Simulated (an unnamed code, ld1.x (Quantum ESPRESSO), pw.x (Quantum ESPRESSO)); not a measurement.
**Co (Z = 27): does the PAW potential hold in the solid?**

```
Element                 : Co (Z = 27)
Generator               : ld1.x (Quantum ESPRESSO) 7.5
Type                    : PAW
Functional              : PBE
Relativity              : scalar-relativistic
Frozen core             : [Ar]
Valence charge          : 9
Reference configuration : 3d7 4s2 4p0
Partial waves           : 4s (bound): rcut 2.15, rcutus 2.60 bohr; 4s channel at 0.95 Ry: rcut 2.15, rcutus 2.60 bohr; 4p (bound, empty): rcut 2.55, rcutus 3.05 bohr; 4p channel at 0.7 Ry: rcut 2.55, rcutus 3.05 bohr; 3d (bound): rcut 1.40, rcutus 1.75 bohr; 3d channel at 1.9 Ry: rcut 1.40, rcutus 1.75 bohr
Local potential         : all-electron potential smoothed inside 2.85 bohr (lloc = -1)
Core correction         : Bessel-smoothed model core inside 1.10 bohr
Augmentation charge     : PSQ, inside the norm-conserving radii
```

Crystal test: diamond Co in pw.x 7.5, no spin, 9³ k-points, Fermi–Dirac smearing 0.01 Ry, cutoffs 70/560 Ry. The reference is all-electron LAPW (unnamed code) with the same functional, mesh and smearing; V0 and B0 come from Birch–Murnaghan fits to the pressures at five volumes. Errors are pseudo minus all-electron; Δ is the rms difference of the E(V) curves that follow from these fits, minima aligned, over ±6 % about the mean V0. Mesh and smearing are coarse, so the numbers serve the comparison and aren't converged zero-temperature values; the lattice is a test structure that the element need not adopt. Spin polarisation and strong correlation are left out, which matters for this element.

```tsv
V (Å³/atom)	P all-electron (GPa)	P pseudo (GPa)
14.201	7.80	16.76
14.574	3.79	12.03
14.948	0.32	7.90
15.322	-2.70	4.27
15.695	-5.32	1.10
```

All-electron: a0 = 4.931 Å (V0 = 14.98 Å³/atom), B0 = 127.9 GPa.

Pseudopotential: mean pressure error (GPa): +7.63. The pressure does not cross zero within the volumes sampled, so no fit is given. The largest radius (3.05 bohr) exceeds half the bond length (2.02 bohr), so the spheres overlap, which is one possible source of error among others. This is a poor potential for the solid.

**Question.** At the middle volume, how do free energy and pressure move when the wave cutoff is lowered (ecutrho held at 560 Ry)?

**Answer.**

```
cutoff (Ry)  shift of F (meV/atom)  shift of P (GPa)
         32                 +167.9            -14.11
         42                  +52.3             -0.39
         56                   +4.5             -0.52
```

Input at the middle volume:

```
&control
  calculation='scf', prefix='x', pseudo_dir='./', outdir='./tmp', tstress=.true., disk_io='low'
/
&system
  ibrav=0, nat=2, ntyp=1, ecutwfc=70, ecutrho=560, nbnd=17,
  occupations='smearing', smearing='fd', degauss=0.01
/
&electrons
  conv_thr=1e-09, mixing_beta=0.4, electron_maxstep=70
/
ATOMIC_SPECIES
Co 1.0 Co.UPF
CELL_PARAMETERS angstrom
  0.00000000 2.46335893 2.46335893
  2.46335893 0.00000000 2.46335893
  2.46335893 2.46335893 0.00000000
ATOMIC_POSITIONS crystal
Co 0.0000 0.0000 0.0000
Co 0.2500 0.2500 0.2500
K_POINTS automatic
9 9 9 0 0 0
```

```bash
pw.x < Co.scf.in > Co.scf.out
```

Lines of the output:

```
Message from routine setup:
     using ibrav=0 with symmetry is DISCOURAGED, use correct ibrav instead
     lattice parameter (alat)  =       6.5833  a.u.
     unit-cell volume          =     201.7482 (a.u.)^3
     number of electrons       =        18.00
     number of Kohn-Sham states=           17
     kinetic-energy cutoff     =      70.0000  Ry
     charge density cutoff     =     560.0000  Ry
     scf convergence threshold =      1.0E-09
     Exchange-correlation= SLA  PW   PBX  PBC
     number of k points=    35  Fermi-Dirac smearing, width (Ry)=  0.0100
     iteration #  1     ecut=    70.00 Ry     beta= 0.40
     total energy              =    -323.86286810 Ry
     estimated scf accuracy    <       0.10401078 Ry
     iteration #  2     ecut=    70.00 Ry     beta= 0.40
     total energy              =    -323.88101654 Ry
     estimated scf accuracy    <       0.07737772 Ry
     iteration #  3     ecut=    70.00 Ry     beta= 0.40
     total energy              =    -323.88903148 Ry
     estimated scf accuracy    <       0.00564805 Ry
     iteration #  4     ecut=    70.00 Ry     beta= 0.40
     total energy              =    -323.88936779 Ry
     estimated scf accuracy    <       0.00016344 Ry
     iteration #  5     ecut=    70.00 Ry     beta= 0.40
     total energy              =    -323.88941412 Ry
     estimated scf accuracy    <       0.00015622 Ry
     iteration #  6     ecut=    70.00 Ry     beta= 0.40
     total energy              =    -323.88943658 Ry
     estimated scf accuracy    <       0.00000006 Ry
     iteration #  7     ecut=    70.00 Ry     beta= 0.40
     total energy              =    -323.88943687 Ry
     estimated scf accuracy    <       0.00000001 Ry
     iteration #  8     ecut=    70.00 Ry     beta= 0.40
     total energy              =    -323.88943686 Ry
     estimated scf accuracy    <       0.00000004 Ry
     iteration #  9     ecut=    70.00 Ry     beta= 0.40
     the Fermi energy is     9.0525 ev
!    total energy              =    -323.88943687 Ry
     estimated scf accuracy    <          4.6E-10 Ry
     smearing contrib. (-TS)   =      -0.01807359 Ry
     The total energy is F=E-TS. E is the sum of the following terms:
     one-electron contribution =     -29.67610899 Ry
     hartree contribution      =      37.23772041 Ry
     xc contribution           =     -71.69867021 Ry
     ewald contribution        =     -93.73227309 Ry
     one-center paw contrib.   =    -166.00203140 Ry
     convergence has been achieved in   9 iterations
          total   stress  (Ry/bohr**3)                   (kbar)     P=       78.97
```

The run at the middle volume (35 k-points, 9 iterations) took about 30 s on one core of a shared host (Neoverse-V1, 32 threads, 247 GiB, load 31).
